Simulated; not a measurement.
Mg and Zn on the sites of rock salt: ordering energies of Mg₃ZnO₄

All numbers below come from an electronic-structure code, DFT PBE, scalar-relativistic, plane waves, PAW. All cells share a 420 eV cutoff and Γ-centred k meshes spaced about 0.3 Å⁻¹ or finer (0.25 for metals, 2π included). No spin polarisation.

Temperature and zero-point effects are left out. Each row is a relaxed arrangement of Mg and Zn on shared sites of the rock salt type. The column n gives the unlike atoms among the 12 nearest shared sites, averaged over those sites; energies count from the lowest row.

```tsv
row	space group	source	atoms	n (of 12)	V (Å³/atom)	gap on mesh (eV)	ΔE (meV/atom)
1	R-3m (No. 166)	invented	8	3.00	9.76	3.13	4.6
2	P4/mmm (No. 123)	invented	8	4.00	9.77	2.48	3.1
3	Pmmm (No. 47)	invented	8	5.00	9.76	2.81	?
4	Cmmm (No. 65)	invented	8	5.00	9.76	3.18	1.9
5	Pm-3m (No. 221)	invented	8	6.00	9.77	2.14	0.9
6	I4/mmm (No. 139)	invented	8	6.00	9.76	2.37	0.0
```

The cell of row 3:

Space group Pmmm (No. 47). a = 3.026 Å, b = 4.270 Å, c = 6.043 Å, α = 90.00°, β = 90.00°, γ = 90.00°
```
atom  site  symmetry       x       y       z
  Mg    1d       mmm  0.5000  0.0000  0.5000
  Mg    2r       mm2  0.0000  0.5000  0.2499
  Zn    1b       mmm  0.5000  0.0000  0.0000
   O    1h       mmm  0.5000  0.5000  0.5000
   O    1f       mmm  0.5000  0.5000  0.0000
   O    2q       mm2  0.0000  0.0000  0.7439
```

Q: Fit ΔE against n, as a model with nearest pairs alone would have it, and estimate the missing value.

A: Over the 5 rows the mean n is 4.8000 and the mean energy is 2.10 meV/atom. The sums of products of deviations are S_xx = 6.8 and S_xy = -9.3, so the slope is -9.3/6.8 = -1.368 (r = -0.98, rms misfit 0.3 meV/atom). At 5.00 the line gives 2.10 + (-1.368) × (5.00 − 4.8000) = 1.8 meV/atom. The computed value is 1.8 meV/atom, so the line is off by 0.0 meV/atom, no more than the largest miss among the fitted rows (0.5 meV/atom). Series like this were kept mostly where the rows, the open one included, follow a line; many others don't. The slope is negative: unlike neighbours lower the energy, so Mg and Zn tend to alternate on these sites.

Kohn–Sham gaps at this level usually fall short of measured ones. Only small cells were tried; in real samples the shared sites are often disordered. Some candidate types were left out of the draw beforehand, so a known form may be missing.

Timing: 12 of the runs behind this (PBE cell relaxation; inputs of 8 atoms) needed 9.7 s to 2.8 min of wall time each (median 41 s), on one thread of Intel Xeon at 2.7 GHz. Launch command: `dft run input.yaml --threads 1 --pin off --max-ram 2560MiB --backend cpu --events-out ev --progress --plain --runs-dir out`. The hosts were shared, and the program was a development build.
